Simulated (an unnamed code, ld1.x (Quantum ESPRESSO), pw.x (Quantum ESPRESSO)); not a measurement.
## boron (B): does the ultrasoft potential hold in the solid?

| Item | Value |
| --- | --- |
| Element | B |
| Generator | ld1.x (Quantum ESPRESSO) 7.5 |
| Type | ultrasoft |
| Functional | LDA (PW92) |
| Relativity | scalar-relativistic |
| Frozen core | [He] |
| Valence charge | 3 |
| Reference configuration | 2s2 2p1 |
| Partial waves | 2s (bound): rcut 1.05, rcutus 1.15 bohr; 2s channel at 0.6 Ry: rcut 1.05, rcutus 1.15 bohr; 2p (bound): rcut 1.95, rcutus 2.25 bohr; 2p channel at 0.85 Ry: rcut 1.95, rcutus 2.25 bohr |
| Local potential | all-electron potential smoothed inside 0.95 bohr (lloc = -2) |
| Core correction | Bessel-smoothed model core inside 0.55 bohr |
| Augmentation charge | built from norm-conserving waves at rcut, not smoothed further |

Crystal test: diamond B in pw.x 7.5, no spin, 11³ k-points, Fermi–Dirac smearing 0.01 Ry, cutoffs 40/600 Ry. The reference is all-electron LAPW (unnamed code) with the same functional, mesh and smearing; V0 and B0 come from Birch–Murnaghan fits to the pressures at five volumes. Errors are pseudo minus all-electron; Δ is the rms difference of the E(V) curves that follow from these fits, minima aligned, over ±6 % about the mean V0. Mesh and smearing are coarse, so the numbers serve the comparison and aren't converged zero-temperature values; the lattice is a test structure that the element need not adopt.

| V (Å³/atom) | P all-electron (GPa) | P pseudo (GPa) |
| --- | --- | --- |
| 7.621 | 10.51 | 22.56 |
| 7.821 | 4.90 | 16.79 |
| 8.022 | -0.11 | 11.60 |
| 8.223 | -4.58 | 6.93 |
| 8.423 | -8.58 | 2.71 |

All-electron: a0 = 4.003 Å (V0 = 8.02 Å³/atom), B0 = 189.6 GPa.

Pseudopotential: mean pressure error (GPa): +11.69. The pressure does not cross zero within the volumes sampled, so no fit is given. The largest radius (2.25 bohr) exceeds half the bond length (1.64 bohr), so the spheres overlap, which is one possible source of error among others. This is a poor potential for the solid. The logarithmic derivative shows an extra or strongly shifted pseudo pole above the reference energy (p near 0.93 Ry).

Problem. At the middle volume, how do free energy and pressure move when the wave cutoff is lowered (ecutrho held at 600 Ry)?

Solution.

```
cutoff (Ry)  shift of F (meV/atom)  shift of P (GPa)
         18                 +123.0             -5.85
         24                  +25.3             -2.17
         32                   +2.1             -0.32
```

Input at the middle volume:

```
&control
  calculation='scf', prefix='x', pseudo_dir='./', outdir='./tmp', tstress=.true., disk_io='none'
/
&system
  ibrav=0, nat=2, ntyp=1, ecutwfc=40, ecutrho=600, nbnd=10,
  occupations='smearing', smearing='fd', degauss=0.01
/
&electrons
  conv_thr=1e-09, mixing_beta=0.4, electron_maxstep=70
/
ATOMIC_SPECIES
B 1.0 B.UPF
CELL_PARAMETERS angstrom
  0.00000000 2.00183166 2.00183166
  2.00183166 0.00000000 2.00183166
  2.00183166 2.00183166 0.00000000
ATOMIC_POSITIONS crystal
B 0.0000 0.0000 0.0000
B 0.2500 0.2500 0.2500
K_POINTS automatic
11 11 11 0 0 0
```

```bash
pw.x < B.scf.in > B.scf.out
```

Lines of the output:

```
Message from routine setup:
     using ibrav=0 with symmetry is DISCOURAGED, use correct ibrav instead
     lattice parameter (alat)  =       5.3498  a.u.
     unit-cell volume          =     108.2703 (a.u.)^3
     number of electrons       =         6.00
     number of Kohn-Sham states=           10
     kinetic-energy cutoff     =      40.0000  Ry
     charge density cutoff     =     600.0000  Ry
     scf convergence threshold =      1.0E-09
     Exchange-correlation= PW
     number of k points=    56  Fermi-Dirac smearing, width (Ry)=  0.0100
     iteration #  1     ecut=    40.00 Ry     beta= 0.40
     total energy              =     -16.48346386 Ry
     estimated scf accuracy    <       0.06235783 Ry
     iteration #  2     ecut=    40.00 Ry     beta= 0.40
     total energy              =     -16.47765629 Ry
     estimated scf accuracy    <       0.01614376 Ry
     iteration #  3     ecut=    40.00 Ry     beta= 0.40
     total energy              =     -16.47897520 Ry
     estimated scf accuracy    <       0.00005528 Ry
     iteration #  4     ecut=    40.00 Ry     beta= 0.40
     c_bands:  1 eigenvalues not converged
     c_bands:  1 eigenvalues not converged
     c_bands:  1 eigenvalues not converged
     c_bands:  1 eigenvalues not converged
     c_bands:  1 eigenvalues not converged
     c_bands:  1 eigenvalues not converged
     c_bands:  1 eigenvalues not converged
     c_bands:  1 eigenvalues not converged
     [... 2 repeated lines left out ...]
     total energy              =     -16.47898427 Ry
     estimated scf accuracy    <       0.00000031 Ry
     iteration #  5     ecut=    40.00 Ry     beta= 0.40
     total energy              =     -16.47898434 Ry
     estimated scf accuracy    <       0.00000005 Ry
     iteration #  6     ecut=    40.00 Ry     beta= 0.40
     the Fermi energy is     6.8122 ev
!    total energy              =     -16.47898435 Ry
     estimated scf accuracy    <          8.3E-10 Ry
     smearing contrib. (-TS)   =      -0.00442937 Ry
     The total energy is F=E-TS. E is the sum of the following terms:
     one-electron contribution =       5.46680999 Ry
     hartree contribution      =       0.64202145 Ry
     xc contribution           =      -9.76755510 Ry
     ewald contribution        =     -12.81583132 Ry
     convergence has been achieved in   6 iterations
          total   stress  (Ry/bohr**3)                   (kbar)     P=      116.02
     Message from routine punch:
     Nothing written, as per user request (disk_io='none')
```

The run at the middle volume (56 k-points, 6 iterations) took about 4 s on one core of a shared host (Neoverse-V1, 32 threads, 247 GiB, load 9).
